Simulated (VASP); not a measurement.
**GeSe (strained rocksalt): one r²SCAN single-point calculation in two programs**

```yaml
crystal:
  lattice:
    - [0.00000, 2.81089, 2.86711]
    - [2.81089, 0.00000, 2.86711]
    - [2.81089, 2.81089, 0.00000]
  atoms:
    - { symbol: Ge, position: [0.00000, 0.00000, 0.00000] }
    - { symbol: Se, position: [0.50000, 0.50000, 0.50000] }
```

The two codes use different PAW datasets and cutoffs. VASP's cell holds 20 valence electrons and the unnamed code's 30. The unnamed code's stress includes a Pulay correction; VASP's doesn't.

Cutoffs: 520 eV in VASP, 500 eV in the unnamed code. k meshes: 8×8×8 and 8×8×8.

```tsv
	VASP	unnamed code
gap between bands v and c	0.04 eV	0.04 eV
least direct gap	0.04 eV	0.04 eV
pressure	-1.2 GPa	-1.1 GPa
```

Band v is the last that the valence electrons fill when counted band by band, and c is the next. Levels in eV from the top of v, the unnamed code:

```json
{"point": "Γ", "v−1": "-2.78", "v": "-2.53", "c": "3.65", "c+1": "4.20"}
{"point": "X", "v−1": "-4.68", "v": "-4.42", "c": "3.05", "c+1": "5.27"}
{"point": "K", "v−1": "-3.93", "v": "-3.23", "c": "3.41", "c+1": "3.66"}
{"point": "L", "v−1": "-2.39", "v": "0.00", "c": "0.04", "c+1": "0.46"}
{"point": "W", "v−1": "-5.76", "v": "-1.18", "c": "1.05", "c+1": "5.44"}
```

VASP:

```csv
point,v−1,v,c,c+1
Γ,-2.78,-2.53,3.65,4.20
X,-4.68,-4.41,3.06,5.27
K,-3.93,-3.23,3.41,3.66
L,-2.39,0.00,0.04,0.47
W,-5.76,-1.18,1.05,5.43
```

The r2SCAN single point behind this (2 atoms in its input) needed 2.6 min (wall time) on one MPI rank of Intel Xeon Platinum 8488C. Launch command: `mpirun -np 1 vasp_std`. The host was shared with other jobs.
